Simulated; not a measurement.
This Sb₂O₅ structure is the end of a relaxation. The cell was found from a structure generator's guess, not taken from experiment.

Theory: DFT PBE, scalar-relativistic, plane waves, PAW. Cutoff 420 eV, Γ-centred mesh, Gaussian smearing, no spin polarisation.

```cif
data_structure
_symmetry_space_group_name_H-M 'P 1'
_symmetry_Int_Tables_number 1
_cell_length_a 6.1934
_cell_length_b 6.1934
_cell_length_c 3.8660
_cell_angle_alpha 90.000
_cell_angle_beta 90.000
_cell_angle_gamma 120.000
_cell_volume 128.42
loop_
_atom_site_label
_atom_site_type_symbol
_atom_site_fract_x
_atom_site_fract_y
_atom_site_fract_z
_atom_site_occupancy
Sb1 Sb 0.33333 0.66667 0.50000 1
Sb2 Sb 0.66667 0.33333 0.50000 1
O1 O 0.33333 0.66667 0.00000 1
O2 O 0.00000 0.37415 0.50000 1
O3 O 0.62585 0.62585 0.50000 1
O4 O 0.37415 0.00000 0.50000 1
O5 O 0.66667 0.33333 0.00000 1
```

Energies over the elements count from the elements' standard structures at the same level (O₂ as a molecule), with no fitted energy shifts.

Question: Find its symmetry and describe it.

Answer: P-62m (No. 189). Conventional cell: a = 6.193 Å, c = 3.866 Å. Around Sb lie 5 O at 1.93–1.95 Å; around O on a site of symmetry -6 lie 2 Sb at 1.93 Å; around O on a site of symmetry m2m lie 2 Sb at 1.95 Å.

Question: How far does it lie from the elements in energy?

Answer: −0.990 eV/atom. Whether it is stable depends on the other phases of the system, which aren't compared here.

Question: Is it a metal?

Answer: No, the gap on the 6×6×10 mesh is 0.17 eV.

The last run used a 6×6×10 mesh (in the run's order of axes) for its 7-atom cell and Gaussian smearing of 0.01 eV. These runs have no spin–orbit coupling, which can matter for Sb. Kohn–Sham gaps at this level usually fall short of measured ones. The missing spin–orbit coupling can work the other way here. Small gaps are read on the mesh alone, and bands can cross between its points. This cell was reached by moving the atoms of another relaxed cell at random and relaxing again, last within the group found; it had no such test of its own.

Wall times with 7 atoms in the input, where recorded: PBE single point, 2.4 s; PBE cell relaxation, 28 s. They ran on one thread of Intel Xeon 6975P-C (Granite Rapids). Launch command: `dft run input.yaml --threads 1 --pin off --max-ram 2048MiB --backend cpu --events-out ev --progress --plain --runs-dir out`. Each time covers all that its run computed. The hosts were shared, and the program was a development build.
